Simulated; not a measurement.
## SnC₅ (ordering on diamond): the band gap by level of theory

All numbers come from an electronic-structure code. These are computed values for a non-magnetic cell that may be hypothetical; none is a measurement.

The cell is SnC₅ as one 6-atom ordering (P3m1) on the diamond lattice (no longer in that coordination); cell and atoms were relaxed with r2SCAN. The symmetry is P3m1 (No. 156, trigonal); a = 2.669 Å, c = 8.395 Å in the conventional setting, 8.63 Å³ an atom. Around C lie 3 C at 1.61 Å and 1 Sn at 2.35 Å; around C lie 4 C at 1.56–1.63 Å; around C lie 1 C at 1.46 Å and 3 Sn at 2.55 Å; around C lie 4 C at 1.56–1.61 Å; around C lie 4 C at 1.46–1.63 Å; around Sn lie 4 C at 2.35–2.55 Å and 6 Sn at 2.67 Å.

```xyz
6
Lattice="2.6695 0.0000 0.0000 -1.3347 2.3118 0.0000 0.0000 0.0000 8.3951" Properties=species:S:1:pos:R:3 pbc="T T T"
C     0.0000    0.0000   -0.6330
C     1.3347    0.7706    5.7433
C     0.0000    1.5412    3.7474
C     1.3347    0.7706    7.3000
C     0.0000    1.5412    5.2112
Sn    0.0000    0.0000    1.7177
```

Relaxed lattice by functional, symmetry kept:
```tsv
functional	k mesh	a (Å)	c (Å)	volume (Å³/atom)
PBE	12×12×4	2.680	8.445	8.76
r2SCAN	12×12×4	2.669	8.395	8.63
```

Gaps on the r2SCAN cell, each the least over its mesh and the special points:

| level | k mesh | gap (eV) | kind | edges | least direct gap (eV) | rough cost |
| --- | --- | --- | --- | --- | --- | --- |
| PBE | 12×12×4 | none (overlap 3.94) | – | – | – | 16 core-seconds |
| PBE+SOC | 12×12×4 | none (overlap 3.97) | – | – | – | 80 core-seconds |
| r2SCAN | 12×12×4 | none (overlap 4.24) | – | – | – | 28 core-seconds |

All runs use a smearing of 0.02 eV.
Wave cutoffs: 420 eV, 500 eV (r2SCAN).
Points off the special ones are mesh points or PBE's searched band edges, reused at the other levels.
Costs come from shared machines and give only the order; PBE's includes the band path. The runs had 4 threads of Arm Neoverse V2 (shared host).

With r2SCAN the bands overlap by 4.24 eV (counted from 1, band 17 peaks at Γ and band 18 bottoms out at H–A (0.20 of the way from H)): no gap. With PBE+SOC the bands overlap by 3.97 eV (counted from 1, band 34 peaks at Γ and band 35 bottoms out at H–A (0.20 of the way from H)): no gap.

No level opens a gap, but no hybrid is among them, and semilocal functionals can close a real gap.

Only the levels marked +SOC include spin-orbit coupling.

Overlapping bands make a metal at that level, for which these meshes are coarse; small forces, stresses and energy differences are uncertain.
